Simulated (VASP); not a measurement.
# Gap of CsPbBr3, level by level, part 4 of 5

Wanted: bands and gap of CsPbBr3 from one functional after another. LASPH is on for some levels and off for others; the table marks which. The start is a computed cell from the Materials Project.

VASP 6.6.1, plane waves and PAW; the level of theory is named at each step.

So far, least gap on mesh and path (eV): step 2 (bands, level LDA, k 3×3×3) 1.66; step 3 (bands, level PBEsol, k 3×3×3) 1.75; step 4 (bands, level r2SCAN, k 3×3×3) 2.23; step 6 (bands, level AM05, k 3×3×3) 1.82.

### 8. Bands with HSE06, k 3×3×3

This step: HSE06; plane waves and PAW (Cs_sv, Pb_d, Br) (VASP 6.6.1).

HSE06 mixes in a quarter of exact exchange at short range, at far higher cost; in semiconductors this cures much of the gap error, while metals seldom gain.

Contents of INCAR:

```
SYSTEM = CsPbBr3
PREC = Accurate
ENCUT = 400
EDIFF = 1E-06
NELM = 100
ISMEAR = 0
SIGMA = 0.02
LREAL = .FALSE.
ALGO = Normal
LHFCALC = .TRUE.
AEXX = 0.25
GGA = PE
HFSCREEN = 0.2
LASPH = .TRUE.
NBANDS = 54
PRECFOCK = Fast
LORBIT = 11
LWAVE = .FALSE.
LCHARG = .FALSE.
KPAR = 2
```

Contents of POSCAR:

```
CsPbBr3
1.0
   -4.0990709350      4.0990709350      6.0429128800
    4.0990709350     -4.0990709350      6.0429128800
    4.0990709350      4.0990709350     -6.0429128800
Cs Pb Br
2 2 6
Direct
    0.7500000000      0.2500000000      0.5000000000
    0.2500000000      0.7500000000      0.5000000000
    0.0000000000      0.0000000000      0.0000000000
    0.5000000000      0.5000000000      0.0000000000
    0.2500000000      0.2500000000      0.0000000000
    0.7500000000      0.7500000000      0.0000000000
    0.6845199200      0.1845199200      0.8690398400
    0.3154800800      0.8154800800      0.1309601600
    0.1845199200      0.3154800800      0.5000000000
    0.8154800800      0.6845199200      0.5000000000
```

Contents of KPOINTS:

```
Automatic mesh
0
Gamma
3 3 3
0 0 0
```

Contents of KPOINTS_OPT:

```
Line mode
6
Line-mode
Reciprocal
  0.00000000   0.00000000   0.00000000 GAMMA
  0.50000000  -0.50000000   0.00000000 X

  0.50000000  -0.50000000   0.00000000 X
  0.50000000  -0.50000000   0.23006376 Y

  0.50000000  -0.50000000   0.23006376 Y
  0.36503188  -0.36503188   0.36503188 S

  0.36503188  -0.36503188   0.36503188 S
  0.00000000   0.00000000   0.00000000 GAMMA

  0.00000000   0.00000000   0.00000000 GAMMA
  0.50000000   0.50000000  -0.50000000 Z

  0.50000000   0.50000000  -0.50000000 Z
  0.63496812   0.36503188  -0.36503188 S1

  0.63496812   0.36503188  -0.36503188 S1
  0.50000000   0.00000000   0.00000000 N

  0.50000000   0.00000000   0.00000000 N
  0.75000000  -0.25000000  -0.25000000 P

  0.75000000  -0.25000000  -0.25000000 P
  0.76993624   0.23006376  -0.50000000 Y1

  0.76993624   0.23006376  -0.50000000 Y1
  0.50000000   0.50000000  -0.50000000 Z

  0.50000000  -0.50000000   0.00000000 X
  0.75000000  -0.25000000  -0.25000000 P
```

PAW data sets: Cs_sv, Pb_d and Br (PBE family, release 64).

The WAVECAR or CHGCAR of an earlier step is read.

Launch:

```bash
$ mpirun -np 8 vasp_std
```

The program printed:

```text
[banner, memory and clock lines left out]
running    8 mpi-ranks, on    1 nodes
[...]
|                                                                             |
|           W    W    AA    RRRRR   N    N  II  N    N   GGGG   !!!           |
|           W    W   A  A   R    R  NN   N  II  NN   N  G    G  !!!           |
|           W    W  A    A  R    R  N N  N  II  N N  N  G       !!!           |
|           W WW W  AAAAAA  RRRRR   N  N N  II  N  N N  G  GGG   !            |
|           WW  WW  A    A  R   R   N   NN  II  N   NN  G    G                |
|           W    W  A    A  R    R  N    N  II  N    N   GGGG   !!!           |
|                                                                             |
|     For optimal performance we recommend to set                             |
|       NCORE = 2 up to number-of-cores-per-socket                            |
|     NCORE specifies how many cores store one orbital (NPAR=cpu/NCORE).      |
|     This setting can greatly improve the performance of VASP for DFT.       |
|     The default, NCORE=1 might be grossly inefficient on modern             |
|     multi-core architectures or massively parallel machines. Do your        |
|     Unfortunately you need to use the default for GW and RPA                |
|     calculations (for HF NCORE is supported but not extensively tested      |
|     yet).                                                                   |
|                                                                             |

 LDA part: xc-table for (Slater+PW92), standard interpolation
|                                                                             |
|           W    W    AA    RRRRR   N    N  II  N    N   GGGG   !!!           |
|           W    W   A  A   R    R  NN   N  II  NN   N  G    G  !!!           |
|           W    W  A    A  R    R  N N  N  II  N N  N  G       !!!           |
|           W WW W  AAAAAA  RRRRR   N  N N  II  N  N N  G  GGG   !            |
|           WW  WW  A    A  R   R   N   NN  II  N   NN  G    G                |
|           W    W  A    A  R    R  N    N  II  N    N   GGGG   !!!           |
|                                                                             |
|     The number of bands has been changed from the values supplied in        |
|     The orbitals not found in the WAVECAR file will be initialized with     |
|     random numbers, which is usually adequate. For correlated               |
|     calculations, however, you should redo the groundstate calculation.     |
|     I found NBANDS = 54. Now, NBANDS = 56.                                  |
|                                                                             |

 found WAVECAR, reading the header
  number of bands has changed, file:    54 present:    56
  trying to continue reading WAVECAR, but it might fail
 POSCAR, INCAR and KPOINTS ok, starting setup
[...]
reading WAVECAR
 random initialization beyond band           54
 the WAVECAR file was read successfully
 initial charge from wavefunction
 entering main loop
       N       E                     dE             d eps       ncg     rms          rms(c)
DAV:   1    -0.379611254396E+02   -0.37961E+02   -0.22843E+00   688   0.865E+00    0.245E+00
DAV:   2    -0.379870386430E+02   -0.25913E-01   -0.23857E-01   760   0.210E+00    0.163E+00
DAV:   3    -0.379738477472E+02    0.13191E-01   -0.24611E-02   960   0.821E-01    0.957E-01
DAV:   4    -0.379711625786E+02    0.26852E-02   -0.66125E-03   912   0.349E-01    0.587E-01
[...]
DAV:  11    -0.379706554108E+02   -0.22535E-05   -0.11234E-06   552   0.606E-03    0.134E-02
DAV:  12    -0.379706568158E+02   -0.14050E-05   -0.57379E-07   496   0.492E-03    0.790E-03
DAV:  13    -0.379706576352E+02   -0.81934E-06   -0.38696E-07   496   0.388E-03
   1 F= -.37970658E+02 E0= -.37970658E+02  d E =-.253939E-21
 Start KPOINTS_OPT (optional k-point list driver)
k-point batch [1-6\66]
       N       E                     dE             ncg
DAV:   1     0.246243467132E+03   -0.39242E+04      680
DAV:   2    -0.415723224110E+04   -0.44035E+04      752
DAV:   3    -0.492695274094E+04   -0.76972E+03      864
DAV:   4    -0.497207024666E+04   -0.45118E+02      808
DAV:   5    -0.497355728893E+04   -0.14870E+01      912
DAV:   6    -0.497362656198E+04   -0.69273E-01      952
DAV:   7    -0.497362904067E+04   -0.24787E-02      928
DAV:   8    -0.497362910601E+04   -0.65336E-04      960
DAV:   9    -0.497362910686E+04   -0.84573E-06      600
[...]
k-point batch [61-66\66]
       N       E                     dE             ncg
```

It took 81 min on 8 MPI ranks of Intel Xeon Platinum 8488C (Sapphire Rapids), shared host.

The run was cut off at its time limit.

More ranks or a longer limit would be the way on.

### 9. Bands with PBEsol + SOC

This step: PBEsol, spin-orbit coupling; plane waves and PAW (Cs_sv, Pb_d, Br) (VASP 6.6.1).

Spin-orbit coupling needs spinors and the noncollinear program, where each band holds one electron.

Contents of INCAR:

```
SYSTEM = CsPbBr3
PREC = Accurate
ENCUT = 400
EDIFF = 1E-06
NELM = 100
ISMEAR = 0
SIGMA = 0.02
LREAL = .FALSE.
ALGO = Normal
GGA = PS
LNONCOLLINEAR = .TRUE.
MAGMOM = 0 0 0 0 0 0 0 0 0 0 0 0 0 0 0 0 0 0 0 0 0 0 0 0 0 0 0 0 0 0
NBANDS = 108
GGA_COMPAT = .FALSE.
LASPH = .TRUE.
LSORBIT = .TRUE.
LORBIT = 11
LWAVE = .FALSE.
LCHARG = .FALSE.
KPAR = 8
```

POSCAR is that of step 8.

Contents of KPOINTS:

```
Automatic mesh
0
Gamma
4 4 4
0 0 0
```

Changes to KPOINTS_OPT since step 8:

```diff
@@ -1,3 +1,3 @@
 Line mode
-6
+12
 Line-mode
```

Launch:

```bash
$ mpirun -np 8 vasp_ncl
```

The program printed:

```text
[banner, memory and clock lines left out]
running    8 mpi-ranks, on    1 nodes
[...]
[... a notice as in an earlier step ...]

 [... a notice as in an earlier step ...]

 LDA part: xc-table for (Slater+PW92), standard interpolation
 POSCAR, INCAR and KPOINTS ok, starting setup
[...]
entering main loop
       N       E                     dE             d eps       ncg     rms          rms(c)
DAV:   1     0.747795001430E+03    0.74780E+03   -0.31914E+04  2832   0.117E+03
DAV:   2     0.768615636951E+02   -0.67093E+03   -0.64294E+03  3404   0.309E+02
DAV:   3    -0.318347536757E+02   -0.10870E+03   -0.10793E+03  3800   0.150E+02
DAV:   4    -0.359154672184E+02   -0.40807E+01   -0.40709E+01  3760   0.398E+01
[...]
DAV:  13    -0.349676424006E+02   -0.21031E-04   -0.23770E-05  3440   0.304E-02    0.521E-03
DAV:  14    -0.349676462831E+02   -0.38825E-05   -0.58747E-06  3496   0.141E-02    0.203E-03
DAV:  15    -0.349676469064E+02   -0.62328E-06   -0.11980E-06  2352   0.729E-03
   1 F= -.34967647E+02 E0= -.34967647E+02  d E =-.552378E-21  mag=     0.0000    -0.0000     0.0000
 Start KPOINTS_OPT (optional k-point list driver)
k-point batch [1-13\132]
       N       E                     dE             ncg
DAV:   1     0.857692345877E+03   -0.74549E+04     2832
DAV:   2    -0.782323001058E+04   -0.86809E+04     3356
DAV:   3    -0.920881776935E+04   -0.13856E+04     3760
DAV:   4    -0.926677875836E+04   -0.57961E+02     3592
[...]
DAV:   8    -0.926931452257E+04   -0.47810E-04     4232
DAV:   9    -0.926931452412E+04   -0.15574E-05     2496
DAV:  10    -0.926931452428E+04   -0.15922E-06     2144
[...]
k-point batch [131-132\132]
       N       E                     dE             ncg
DAV:   1     0.146946691545E+05   -0.25732E+04      432
DAV:   2     0.133739019579E+05   -0.13208E+04      520
DAV:   3     0.131678346894E+05   -0.20607E+03      592
DAV:   4     0.131606038250E+05   -0.72309E+01      576
DAV:   5     0.131603511221E+05   -0.25270E+00      600
DAV:   6     0.131603378912E+05   -0.13231E-01      648
DAV:   7     0.131603377592E+05   -0.13206E-03      632
DAV:   8     0.131603377547E+05   -0.45155E-05      624
DAV:   9     0.131603377546E+05   -0.65587E-07      336
```

Wall time 19 min (8 MPI ranks); peak memory 12 GiB; 2.5 h of CPU time.

OUTCAR, selected parts (step 9):

```text
  Total       -1.8496054     -1.8496054     -2.3989716      0.0000000      0.0000000      0.0000000
  in kB       -7.2964647     -7.2964647     -9.4636460      0.0000000      0.0000000      0.0000000
  external PRESSURE =      -8.0188585 kB  Pullay stress =       0.0000000 kB

 POSITION                                       TOTAL-FORCE (eV/Angst)
 -----------------------------------------------------------------------------------
      0.00000      4.09907      3.02146         0.000000      0.000000      0.000000
      4.09907      0.00000      3.02146        -0.000000      0.000000      0.000000
      0.00000      0.00000      0.00000        -0.000000      0.000000      0.000000
      0.00000      0.00000      6.04291        -0.000000      0.000000      0.000000
      0.00000      0.00000      3.02146        -0.000000      0.000000      0.000000
      0.00000      0.00000      9.06437         0.000000      0.000000      0.000000
      1.51272      5.61179      0.00000         0.022068      0.022068      0.000000
      2.58635     -1.51272      6.04291        -0.022068     -0.022068     -0.000000
      2.58635      1.51272      0.00000        -0.022068      0.022068      0.000000
      1.51272      2.58635      6.04291         0.022068     -0.022068     -0.000000
 -----------------------------------------------------------------------------------
    total drift:                               -0.000000     -0.000000      0.000000

  FREE ENERGIE OF THE ION-ELECTRON SYSTEM (eV)
  ---------------------------------------------------
  free  energy   TOTEN  =       -34.9676469064 eV

  energy  without entropy=      -34.9676469064  energy(sigma->0) =      -34.96764691

 magnetization (x)
# of ion       s       p       d       tot
------------------------------------------
    1       -0.000   0.000   0.000   0.000
    2       -0.000   0.000   0.000   0.000
    3        0.000  -0.000  -0.000  -0.000
    4       -0.000   0.000   0.000  -0.000
    5        0.000  -0.000   0.000  -0.000
    6        0.000  -0.000   0.000  -0.000
    7       -0.000   0.000   0.000   0.000
    8       -0.000   0.000   0.000   0.000
    9        0.000   0.000  -0.000   0.000
   10        0.000   0.000  -0.000   0.000
--------------------------------------------------
tot         -0.000   0.000   0.000   0.000

 magnetization (y)
# of ion       s       p       d       tot
------------------------------------------
    1        0.000   0.000   0.000   0.000
    2        0.000   0.000   0.000   0.000
    3        0.000  -0.000   0.000   0.000
    4        0.000  -0.000   0.000  -0.000
    5        0.000   0.000   0.000   0.000
    6        0.000   0.000   0.000   0.000
    7        0.000   0.000  -0.000  -0.000
    8        0.000   0.000  -0.000  -0.000
    9       -0.000  -0.000   0.000  -0.000
   10       -0.000  -0.000   0.000  -0.000
--------------------------------------------------
tot          0.000  -0.000  -0.000  -0.000

 magnetization (z)
# of ion       s       p       d       tot
------------------------------------------
    1        0.000   0.000   0.000   0.000
    2        0.000   0.000   0.000   0.000
    3       -0.000  -0.000  -0.000  -0.000
    4        0.000   0.000   0.000   0.000
    5        0.000   0.000   0.000   0.000
    6        0.000   0.000   0.000   0.000
    7        0.000  -0.000   0.000  -0.000
    8        0.000  -0.000   0.000  -0.000
    9        0.000   0.000   0.000   0.000
   10        0.000   0.000   0.000   0.000
--------------------------------------------------
tot         -0.000  -0.000  -0.000  -0.000

[... 1 part as in an earlier step ...]

[... 2 further parts left out ...]
[key lines of the parts left out:]
E-fermi :   0.8166
```

LASPH is switched on together with spin-orbit coupling, so the change from the scalar run holds both. VASP adds spin-orbit coupling inside the spheres on scalar-relativistic partial waves, which describe the 6p1/2 states imperfectly, so such gaps can be off by a tenth of an eV or more.

The electronic bands at the labelled points (eV, zero at the valence-band top; v1 is the highest filled band, c1 the lowest empty one):

```
          point     v4     v3     v2     v1    c1    c2    c3    c4
              Γ  -1.27  -1.27   0.00   0.00  0.97  0.97  2.20  2.20
0.55 of the way  -1.27  -1.27  -0.49  -0.49  1.43  1.43  2.48  2.48
              X  -1.20  -1.20  -0.62  -0.62  1.58  1.58  2.53  2.53
0.45 of the way  -1.18  -1.18  -0.73  -0.73  1.71  1.71  2.52  2.52
              Y  -1.06  -1.06  -0.87  -0.87  1.91  1.91  2.45  2.45
0.45 of the way  -1.01  -1.01  -0.90  -0.90  1.95  1.95  2.48  2.48
              S  -1.00  -1.00  -0.91  -0.91  1.99  1.99  2.54  2.54
0.55 of the way  -1.26  -1.26  -0.56  -0.56  1.51  1.51  2.73  2.73
              Γ  -1.27  -1.27   0.00   0.00  0.97  0.97  2.20  2.20
0.45 of the way  -1.29  -1.29  -0.41  -0.41  1.48  1.48  2.64  2.64
              Z  -1.03  -1.03  -0.54  -0.54  1.64  1.64  2.49  2.49
0.45 of the way  -1.01  -1.01  -0.65  -0.65  1.75  1.75  2.48  2.48
             S1  -1.00  -1.00  -0.91  -0.91  1.99  1.99  2.54  2.54
0.55 of the way  -1.17  -1.17  -1.05  -1.05  2.38  2.38  2.86  2.86
              N  -1.17  -1.17  -1.17  -1.17  2.83  2.83  2.83  2.83
0.55 of the way  -1.16  -1.16  -1.15  -1.15  2.46  2.46  2.50  2.50
              P  -1.06  -1.06  -1.06  -1.06  2.23  2.23  2.23  2.23
0.55 of the way  -1.15  -1.15  -0.93  -0.93  2.02  2.02  2.49  2.49
             Y1  -1.06  -1.06  -0.87  -0.87  1.91  1.91  2.45  2.45
0.45 of the way  -0.98  -0.98  -0.78  -0.78  1.85  1.85  2.45  2.45
              Z  -1.03  -1.03  -0.54  -0.54  1.64  1.64  2.49  2.49
      jump to X  -1.20  -1.20  -0.62  -0.62  1.58  1.58  2.53  2.53
0.45 of the way  -1.18  -1.18  -0.80  -0.80  1.83  1.83  2.47  2.47
              P  -1.06  -1.06  -1.06  -1.06  2.23  2.23  2.23  2.23
```

Of the projections kept (Cs, Pb, Br), the largest for each band there; the rest of the weight can lie on other orbitals:

```
point       v4       v3       v2       v1       c1       c2       c3       c4
    Γ  Br 1.00  Br 1.00  Br 0.68  Br 0.68  Pb 0.79  Pb 0.79  Pb 0.77  Pb 0.77
    X  Br 0.84  Br 0.84  Br 0.73  Br 0.73  Pb 0.74  Pb 0.74  Pb 0.69  Pb 0.69
    Y  Br 0.79  Br 0.79  Br 0.79  Br 0.79  Pb 0.70  Pb 0.70  Pb 0.71  Pb 0.71
    S  Br 0.79  Br 0.79  Br 0.80  Br 0.80  Pb 0.68  Pb 0.68  Pb 0.69  Pb 0.69
    Γ  Br 1.00  Br 1.00  Br 0.68  Br 0.68  Pb 0.79  Pb 0.79  Pb 0.77  Pb 0.77
    Z  Br 0.83  Br 0.83  Br 0.75  Br 0.75  Pb 0.72  Pb 0.72  Pb 0.72  Pb 0.72
```

The gap is 0.97 eV, direct at Γ. Against PBEsol that is -0.78 eV, on another mesh; this run took 6.0 times the core time.

[end of part 4 of 5]

[Lines on the potential files, build, host, timing and source positions are cut from VASP's logs without a mark.]

[Logs are printed without paths, hosts, clocks, repeated set-up lines and the standing remarks that a program may print on its own settings, such as how far it seeks lower states.]

[Hosts, paths, dates, database ids (printed as entryN), source tags and the programs' standing remarks are cut or masked in the printed files.]

[A measured line is paired with the nearest computed mode of its activity, which favours agreement.]

[In band tables of VASP the shares of atoms and orbitals are scaled to a sum of 1 inside the atoms' spheres.]
